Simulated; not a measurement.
The calculation used an electronic-structure code, DFT PBE, scalar-relativistic, plane waves, PAW. All cells share a 420 eV cutoff and Γ-centred k meshes spaced at most about 0.3 Å⁻¹ (about 0.25 or finer for metals, 2π included). Spin is collinear in cells that carry moments; the others ran without spin or lost their moments.

All energies are static (0 K, no zero-point motion).

Two forms of PdPtC6N6 were relaxed alike.

1. (parallel moments up to 1.3 μB)

```yaml
crystal:
  lattice:
    - [0.00000, 5.37481, 5.37481]
    - [5.37481, 0.00000, 5.37481]
    - [5.37481, 5.37481, 0.00000]
  atoms:
    - { symbol: Pt, position: [0.00000, 0.00000, 0.00000] }
    - { symbol: Pd, position: [0.50000, 0.50000, 0.50000] }
    - { symbol: C, position: [0.81206, 0.18794, 0.18794] }
    - { symbol: C, position: [0.18794, 0.81206, 0.18794] }
    - { symbol: C, position: [0.18794, 0.18794, 0.81206] }
    - { symbol: C, position: [0.18794, 0.81206, 0.81206] }
    - { symbol: C, position: [0.81206, 0.18794, 0.81206] }
    - { symbol: C, position: [0.81206, 0.81206, 0.18794] }
    - { symbol: N, position: [0.70420, 0.29580, 0.29580] }
    - { symbol: N, position: [0.29580, 0.70420, 0.29580] }
    - { symbol: N, position: [0.29580, 0.29580, 0.70420] }
    - { symbol: N, position: [0.29580, 0.70420, 0.70420] }
    - { symbol: N, position: [0.70420, 0.29580, 0.70420] }
    - { symbol: N, position: [0.70420, 0.70420, 0.29580] }
```

2. (no moments)

```yaml
crystal:
  lattice:
    - [0.00000, 5.33631, 5.33631]
    - [5.33631, 0.00000, 5.33631]
    - [5.33631, 5.33631, 0.00000]
  atoms:
    - { symbol: Pd, position: [0.00000, 0.00000, 0.00000] }
    - { symbol: Pt, position: [0.50000, 0.50000, 0.50000] }
    - { symbol: C, position: [0.80425, 0.19575, 0.19575] }
    - { symbol: C, position: [0.19575, 0.80425, 0.19575] }
    - { symbol: C, position: [0.19575, 0.19575, 0.80425] }
    - { symbol: C, position: [0.19575, 0.80425, 0.80425] }
    - { symbol: C, position: [0.80425, 0.19575, 0.80425] }
    - { symbol: C, position: [0.80425, 0.80425, 0.19575] }
    - { symbol: N, position: [0.69495, 0.30505, 0.30505] }
    - { symbol: N, position: [0.30505, 0.69495, 0.30505] }
    - { symbol: N, position: [0.30505, 0.30505, 0.69495] }
    - { symbol: N, position: [0.30505, 0.69495, 0.69495] }
    - { symbol: N, position: [0.69495, 0.30505, 0.69495] }
    - { symbol: N, position: [0.69495, 0.69495, 0.30505] }
```

Question: Which placement of the atoms is lower in energy, and by how much?

Answer: Cell 1 is lower, by 166 meV/atom. The two share one framework of sites and differ in which element sits where. Cell 1 has space group Fm-3m (No. 225), 22.2 Å³/atom and a gap of 1.04 eV on its mesh; cell 2 has space group Fm-3m (No. 225), 21.7 Å³/atom and no gap. The shortest distance is 1.16 Å (C–N) in cell 1 and 1.17 Å (C–N) in cell 2. Their magnetic states differ too, which can make part of the margin. Even the lower one lies +0.51 eV/atom against the reference forms of the elements (uncorrected), so neither is stable at this level. In cell 1, Pt is surrounded by 6 C at 2.02 Å; Pd is surrounded by 6 N at 2.20 Å; around C lie 1 N at 1.16 Å and 1 Pt at 2.02 Å; N has 1 C at 1.16 Å and 1 Pd at 2.20 Å. In cell 2, Pd is surrounded by 6 C at 2.09 Å; Pt has 6 N at 2.08 Å; C is surrounded by 1 N at 1.17 Å and 1 Pd at 2.09 Å; N has 1 C at 1.17 Å and 1 Pt at 2.08 Å. Both come from invented guesses.

Spin–orbit coupling, which can matter for Pt, is left out. Kohn–Sham gaps at this level usually fall short of measured ones. Another magnetic order may lie lower. Cells relaxed within their symmetry can be saddle points.
